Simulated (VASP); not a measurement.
# Rh, band structure: which settings are enough?

Rh, Fm-3m (no. 225), 1 atom in the cell. SCAN; PAW potentials Rh_pv (PBE set). VASP 6.6.1.

Wanted: band energies at the path's corners within 0.006 eV.

What the run is for: bands; Route: KPOINTS_OPT.

Band energies at the path's corners: the two highest filled and two next bands alone, counted from the Fermi level of the mesh, whose own shifts they hold.

POSCAR:
```
Rh
1.0
    0.0000000000      1.8978500000      1.8978500000
    1.8978500000      0.0000000000      1.8978500000
    1.8978500000      1.8978500000      0.0000000000
Rh
1
Direct
    0.0000000000      0.0000000000      0.0000000000
```

The series start from Plane-wave cutoff (eV): 280; Smearing width (eV): 0.1; k-point mesh: 14 × 14 × 14; Precision mode (PREC): Accurate; Bands in all (NBANDS): 22; Highest l that the mixer handles (LMAXMIX): 4. Each series keeps the choices made before it, and each single choice may use up half of a tolerance.

## Plane-wave cutoff (eV)

| Plane-wave cutoff (eV) | Band energies at the path's corners, largest deviation (eV) | Time (s) |
|---|---|---|
| 200 | 0.2559 | 20 |
| 240 | 0.0617 | 37 |
| 280 | 0.0219 | 45 |
| 320 | 0.0259 | 48 |
| 390 | 0.0043 | 115 |
| 490 (reference) | 0.0000 | 152 |

Chosen: 490; the next looser run is off by more than half of the tolerance, so convergence isn't shown beyond this value.

## Smearing width (eV)

| Smearing width (eV) | Band energies at the path's corners, largest deviation (eV) | Time (s) |
|---|---|---|
| 0.4 | 0.0510 | 154 |
| 0.3 | 0.0305 | 165 |
| 0.2 | 0.0119 | 134 |
| 0.15 | 0.0063 | 136 |
| 0.1 | 0.0036 | 152 |
| 0.05 (reference) | 0.0000 | 145 |

Chosen: 0.05; the next looser run is off by more than half of the tolerance, so convergence isn't shown beyond this value.

These runs use the 14 × 14 × 14 mesh, and narrower widths need denser meshes.

## k-point mesh

| k-point mesh | Band energies at the path's corners, largest deviation (eV) | Time (s) |
|---|---|---|
| 5 × 5 × 5 | 0.3176 | 52 |
| 7 × 7 × 7 | 0.0185 | 65 |
| 9 × 9 × 9 | 0.0812 | 84 |
| 11 × 11 × 11 | 0.0170 | 88 |
| 14 × 14 × 14 | 0.0423 | 145 |
| 16 × 16 × 16 | 0.0274 | 163 |
| 20 × 20 × 20 | 0.0138 | 255 |
| 23 × 23 × 23 | 0.0057 | 348 |
| 28 × 28 × 28 (reference) | 0.0000 | 574 |

Chosen: 28 × 28 × 28; the next looser run is off by more than half of the tolerance, so convergence isn't shown beyond this value.

## Precision mode (PREC)

| Precision mode (PREC) | Band energies at the path's corners, largest deviation (eV) | Time (s) |
|---|---|---|
| SingleN | 0.0414 | 193 |
| Normal | 0.0118 | 193 |
| Accurate (reference) | 0.0000 | 574 |

Chosen: Accurate; the one before it in the list is off by more than half of the tolerance.

## Bands in all (NBANDS)

| Bands in all (NBANDS) | Band energies at the path's corners, largest deviation (eV) |
|---|---|
| 13 | 0.0005 |
| 14 | 0.0002 |
| 15 | 0.0002 |
| 17 | 0.0005 |
| 22 | 0.0005 |
| 32 (reference) | 0.0000 |

Chosen: 13, the loosest value from which every tighter one stays within half of the tolerance.

## Highest l that the mixer handles (LMAXMIX)

| Highest l that the mixer handles (LMAXMIX) | Band energies at the path's corners, largest deviation (eV) | Time (s) |
|---|---|---|
| 4 | 0.0000 | 363 |
| 2 | 0.0001 | 397 |
| 6 | 0.0000 | 350 |

Chosen: 4; no other choice that stays within half of the tolerance saves 30 % of the time.

## All choices together

| Input | Band energies at the path's corners, largest deviation (eV) | Time (s) |
|---|---|---|
| the program's defaults (naive) | 0.2895 | 4.0 |
| chosen settings | 0.0005 | 363 |
| reference settings throughout | 0.0000 | 828 |

The chosen settings stay within the tolerance of the reference run, but the reference itself isn't shown to be converged in: Plane-wave cutoff (eV), Smearing width (eV), k-point mesh.

## The input

INCAR:
```
SYSTEM = Rh
  METAGGA = SCAN
  ISMEAR = 2
  SIGMA = 0.05
  LWAVE = .False.
  LCHARG = .False.
  NBANDS = 13
  PREC = Accurate
  LASPH = .True.
  LREAL = .False.
  ALGO = Normal
  EDIFF = 1E-6
  NELM = 120
  GGA_COMPAT = .False.
  ENCUT = 490
  LMAXMIX = 4
  LMIXTAU = .True.
```

KPOINTS:
```
Automatic mesh
0
Gamma
  28 28 28
  0 0 0
```

KPOINTS_OPT:
```
path GXWKGLUWLK,UX
12
line-mode
reciprocal
 0.0000000000  0.0000000000  0.0000000000  G
 0.5000000000  0.0000000000  0.5000000000  X

 0.5000000000  0.0000000000  0.5000000000  X
 0.5000000000  0.2500000000  0.7500000000  W

 0.5000000000  0.2500000000  0.7500000000  W
 0.3750000000  0.3750000000  0.7500000000  K

 0.3750000000  0.3750000000  0.7500000000  K
 0.0000000000  0.0000000000  0.0000000000  G

 0.0000000000  0.0000000000  0.0000000000  G
 0.5000000000  0.5000000000  0.5000000000  L

 0.5000000000  0.5000000000  0.5000000000  L
 0.6250000000  0.2500000000  0.6250000000  U

 0.6250000000  0.2500000000  0.6250000000  U
 0.5000000000  0.2500000000  0.7500000000  W

 0.5000000000  0.2500000000  0.7500000000  W
 0.5000000000  0.5000000000  0.5000000000  L

 0.5000000000  0.5000000000  0.5000000000  L
 0.3750000000  0.3750000000  0.7500000000  K

 0.6250000000  0.2500000000  0.6250000000  U
 0.5000000000  0.0000000000  0.5000000000  X
```

Commands:
```
cat potpaw_PBE.64/Rh_pv/POTCAR > POTCAR
mpirun -np 1 vasp_std > vasp.out
```

The chosen input took VASP 6.6.1 363 s on 1 core (Intel Xeon Platinum 8375C @ 2.90GHz (Ice Lake)), a shared host.

## An input that fails: smearing far too wide

It runs to its end, but against the unchanged starting input it is off by 0.0266 eV in the band energies at the path's corners.

Changes against the starting input:
```
- ISMEAR = 2
- SIGMA = 0.1
- NELM = 120
+ ISMEAR = 0
+ SIGMA = 1.0
+ NELM = 77
```
